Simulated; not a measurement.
Start of a relaxation of CoSb₂O₄:

```xyz
7
Lattice="-3.1134 3.1134 2.4761 3.1134 -3.1134 2.4761 3.1134 3.1134 -2.4761" Properties=species:S:1:pos:R:3 pbc="T T T"
Co    0.0000    0.0000    0.0000
Sb    0.0000    3.1134    1.2380
Sb    3.1134    0.0000    1.2380
O     1.8805    1.8805    0.0000
O     1.2329   -1.2329    2.4761
O     1.2329    1.2329    2.4761
O    -1.2329    1.2329    2.4761
```

The calculation used DFT PBE, scalar-relativistic, plane waves, PAW. Cutoff 420 eV, Gaussian smearing, Γ-centred meshes. Cell and atoms relax first on a coarse mesh, the cell is then made exact in the group found at 0.06 to 0.08 Å, and last on a converged mesh; the steps can't lower the symmetry of their start. Collinear spin, starting moments Co 3.0 μB.

A guess keeps its type if space group and coordination stay and the shape of the cell changes little (axis ratios within about 15 %, angles within 6°); the volume may change.

Task: Will the relaxed cell still be of the starting type?

Result: It doesn't keep its type. The symmetry stays I4/mmm (No. 139). The volume per atom stays near 13.7 Å³. The shortest distance goes from 2.47 Å (O–O) to 1.84 Å (Co–O). The ratio c/a of the conventional cell changes by a factor of 1.43. Counting neighbours within 15 % of an atom's shortest distance, the start has Co 12, O 9, Sb 10 and the end Co 4, O 1, Sb 8. In detail, at the end around Co lie 4 O at 1.84 Å; around Sb lie 8 O at 2.51 Å; O has 1 Co at 1.84 Å and 4 Sb at 2.51 Å.

```cif
data_structure
_symmetry_space_group_name_H-M 'P 1'
_symmetry_Int_Tables_number 1
_cell_length_a 5.0093
_cell_length_b 5.0093
_cell_length_c 5.0093
_cell_angle_alpha 113.209
_cell_angle_beta 113.209
_cell_angle_gamma 102.229
_cell_volume 95.63
loop_
_atom_site_label
_atom_site_type_symbol
_atom_site_fract_x
_atom_site_fract_y
_atom_site_fract_z
_atom_site_occupancy
Co1 Co 0.00000 0.00000 0.00000 1
Sb1 Sb 0.75000 0.25000 0.50000 1
Sb2 Sb 0.25000 0.75000 0.50000 1
O1 O 0.23572 0.23572 0.47144 1
O2 O 0.23572 0.76428 0.00000 1
O3 O 0.76428 0.76428 0.52856 1
O4 O 0.76428 0.23572 0.00000 1
```

The last run used collinear spin, an 8×8×8 mesh for its 7-atom cell and Gaussian smearing of 0.10 eV. These runs have no spin–orbit coupling, which can matter for Sb. No Hubbard U is applied to the open shell of Co. Another magnetic order may lie lower. A structure relaxed within its symmetry needn't be a true minimum. Another cell of the same search, in Fmmm, lies 104 meV/atom lower, so this cell isn't the stable form at this level.

Timing: 3 of the runs behind this (PBE cell relaxation; inputs of 7 atoms) took 66 s to 8.4 min of wall time each, on one thread of Arm Neoverse V1. Launch command: `dft run input.yaml --threads 1 --pin off --max-ram 2560MiB --backend cpu --events-out ev --progress --plain --runs-dir out`. The hosts were shared, and the program was a development build.
